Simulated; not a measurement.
# YbS (P6_3/mmc, relaxed from a wurtzite start): other levels of theory at one geometry

One table from this session's results is given with a row withheld; the runs are named, their logs left out.

Computed with an electronic-structure code (DFT at several levels, plane waves, PAW, unless a step's input says otherwise).

3 further runs of the same task are left out: 2 that didn't finish, 1 set aside as unsound or not needed. Runs told in other sessions of the task aren't counted.

## Starting point

It takes space group P6_3/mmc (No. 194, hexagonal). Conventional cell: a = 4.736 Å, b = 4.736 Å, c = 5.569 Å, α = 90.00°, β = 90.00°, γ = 120.00°. Yb (site symmetry -6m2) is surrounded by 5 S at 2.73 to 2.78 Å. Around S (site symmetry -6m2) lie 5 Yb at 2.73 to 2.78 Å.

As a file:

```
Yb S
1.0
     4.73569    0.00000    0.00000
    -2.36784    4.10123    0.00000
     0.00000    0.00000    5.56907
Yb S
2 2
Cartesian
  2.3678 1.3671 0.3486
  0.0000 2.7342 3.1332
  2.3678 1.3671 3.1332
  0.0000 2.7342 0.3486
```

This cell comes from an earlier session at PBE: 27.041 Å³/atom at 0.01 GPa, on a 8×8×6 mesh, metallic.

Levels to run: PBE+SOC; r²SCAN; PBEsol; LDA. Hardware: 2 threads of Arm Neoverse V2, shared host.

The first run:

input.yaml reads:

```yaml
crystal:
  lattice:
    - [4.7356891959, 0.0, 0.0]
    - [-2.3678445979, 4.1012271481, 0.0]
    - [0.0, 0.0, 5.5690689091]
  atoms:
    - { symbol: Yb, position: [0.6666666667, 0.3333333333, 0.0626] }
    - { symbol: Yb, position: [0.3333333333, 0.6666666667, 0.5626] }
    - { symbol: S, position: [0.6666666667, 0.3333333333, 0.5626] }
    - { symbol: S, position: [0.3333333333, 0.6666666667, 0.0626] }
basis:
  ecutwfc: 420
  ecutrho_ratio: 4
kpoints:
  mp_grid: { grid: [8, 8, 6] }
hamiltonian:
  xc: pbe
scf:
  occupations: { method: gaussian, width: 0.05 }
output:
  forces: true
  stress: true
  eigenvalues: true
  populations: true
  hubbard: { sites: [{ species: Yb, l: f }] }
  dos: { projected: true, de: 0.02 }
  write_density: true
  write_potential: true
  elf: true
  volumetric_format: npy
magnetization:
  noncollinear: true
  spin_orbit: true
```

Run with:

```
dft run input.yaml --threads 2 --pin off --max-ram 2662MiB --backend cpu --events-out ev --progress --plain --runs-dir out
```

Steps of the session up to this table: PBE+SOC; r²SCAN; PBEsol; LDA.

One table of the session follows, with a row left open; its other results are not shown here.

```
  level  pressure (GPa)
    PBE             0.0
    LDA            -4.7
 PBEsol            -2.7
PBE+SOC            -0.7
 r²SCAN               ?
```

Q: Estimate the row for r²SCAN from the others.

As computed: pressure (GPa): -0.8. In the column «pressure (GPa)» it lies between PBEsol (-2.7) and PBE+SOC (-0.7).

The pressure runs from -4.7 GPa (LDA) to 0.0 GPa (PBE); a negative pressure means that level wants a smaller cell, a positive one a larger cell. Total energies of different levels have different zeros and can't be compared.

Wall times with 4 atoms in the input: LDA single point, 6.2 s; PBEsol single point, 6.4 s; r2SCAN single point, 16 s; PBE single point, 34 s; PBE single point with spin-orbit coupling, 51 s. They ran on 2 threads of Arm Neoverse V2. This isn't a like-for-like benchmark. The machines were shared with other jobs. The program was a development build.
